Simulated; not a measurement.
**GaN: single point with PBE**

GaN:

```
CELL_PARAMETERS angstrom
5.23038 0.00000 0.00000
-2.61519 4.52964 0.00000
0.00000 0.00000 3.39010
ATOMIC_POSITIONS crystal
Ga 0.99447 0.99986 0.49842
N 0.00362 0.00522 0.98655
```

The cell was built by a generator and needn't be a form met in nature.

The cell isn't the ideal one: atoms moved at random, drawn with an rms of 0.05 Å.

```yaml
Program: an electronic-structure code
Task: single point
Functional: PBE
Potentials_or_basis: built-in PAW
Cutoff: "420 eV (not typed: the program's choice for these potentials)"
k_mesh: 6 × 6 × 8
Occupations: fermi-dirac, width 0.05 eV
Spin: no spin polarisation
```

The pressure is 0.2 GPa, the largest force is 2.412 eV/Å and the band gap on the k mesh is 1.17 eV, indirect (least direct gap 2.86 eV).

Forces on the atoms (eV/Å):
```
Ga  -0.075 -0.053 -2.410
N    0.075  0.053  2.410
```

Stress tensor (GPa, compression positive):
```
0.03 0.00 0.16
0.00 0.03 0.12
0.16 0.12 0.68
```

Levels at points of the mesh, in eV from the valence-band top:
```csv
k point,band 5,band 6,band 7,band 8,band 9,band 10,band 11,band 12,band 13
"(0.00, 0.00, 0.00)",-14.21,-11.53,-3.76,-1.69,-1.68,1.17,6.09,7.55,7.55
"(0.00, 0.00, -0.50)",-14.33,-12.97,-6.44,0.00,0.00,4.40,4.44,5.42,6.55
"(0.00, -0.50, 0.00)",-14.21,-11.51,-3.76,-2.03,-1.76,1.98,4.83,6.23,6.92
"(0.00, -0.50, -0.50)",-14.33,-12.96,-6.38,-0.16,-0.04,3.23,4.16,6.67,8.54
"(-0.50, 0.00, 0.00)",-14.21,-11.51,-3.76,-2.03,-1.76,1.98,4.82,6.24,6.91
"(-0.50, 0.00, -0.50)",-14.33,-12.96,-6.38,-0.16,-0.03,3.22,4.17,6.66,8.54
"(-0.50, -0.50, 0.00)",-14.21,-11.51,-3.76,-2.03,-1.76,1.98,4.83,6.23,6.92
"(-0.50, -0.50, -0.50)",-14.33,-12.96,-6.38,-0.16,-0.04,3.23,4.15,6.67,8.55
```

It took 7.8 s on 2 threads of Arm Neoverse V1, on a shared host, peak memory 0.46 GiB.

A k mesh can miss the band edges.
